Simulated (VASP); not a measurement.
# Si: free atom by spin multiplicity

Si, atom in box, 1 atom in the cell. LDA, fixed spin multiplicity; PAW potentials Si (LDA set).

Vacuum (Å): 15.

## Input

INCAR.step1:
```
SYSTEM = Si
PREC     = Accurate       ! precision mode
ENCUT    = 700            ! plane-wave cutoff, eV
EDIFF    = 1E-5           ! SCF threshold, eV
NELM     = 70             ! most SCF steps
ALGO     = All            ! electronic algorithm
ISMEAR   = 0              ! smearing method
SIGMA    = 0.002          ! smearing width, eV
LREAL    = .False.        ! projectors in reciprocal space
LASPH    = .True.         ! aspherical terms in the spheres
LMAXMIX  = 4              ! l up to which the mixer works
LORBIT   = 11             ! projections on sites
LWAVE    = .False.        ! write WAVECAR
LCHARG   = .False.        ! write CHGCAR
GGA      = CA             ! functional
VOSKOWN  = 1            
ISYM     = 0            
ISPIN    = 2              ! spin polarisation
NBANDS   = 12             ! bands
NUPDOWN  = 0              ! fixed moment
MAGMOM   = 0              ! initial moments
```

INCAR.step2, as INCAR.step1 but for:
```
- NUPDOWN = 0
- MAGMOM = 0
+ NUPDOWN = 2
+ MAGMOM = 2
```

INCAR.step3 changes the same tags again: MAGMOM = 4; NUPDOWN = 4.

KPOINTS:
```
k-points
0
Gamma
  1 1 1
```

POSCAR:
```
Si
1.0
   15.0000000000      0.0000000000      0.0000000000
    0.0000000000     15.3000000000      0.0000000000
    0.0000000000      0.0000000000     15.6000000000
Si
1
Direct
    0.5000000000      0.5000000000      0.5000000000
```

Commands (each step's output is kept before the next begins):
```
cat potpaw_LDA.64/Si/POTCAR > POTCAR
cp INCAR.step1 INCAR
mpirun -np 4 vasp_gam > vasp.out
rm WAVECAR CHG
cp INCAR.step2 INCAR
mpirun -np 4 vasp_gam > vasp.out
rm WAVECAR CHG
cp INCAR.step3 INCAR
mpirun -np 4 vasp_gam > vasp.out
```

## Result

- Unpaired electrons plus one, at the lowest energy: 3
- Energy of the lowest multiplicity (eV, against VASP's reference atom): -0.67

Energy by multiplicity:

| Unpaired electrons plus one | Energy (eV) | Whole occupations |
|---|---|---|
| 1 | 0.357 | yes |
| 3 | 0.000 | no |
| 5 | 4.365 | yes |

Limits: Fractional occupations mean that levels of one energy share electrons, so the energy isn't that of a single atomic state; A fixed number of unpaired electrons doesn't make a pure spin state.

VASP 6.6.1 took 248 s on 4 cores (Intel Xeon 6975P-C (Granite Rapids)), a shared host.
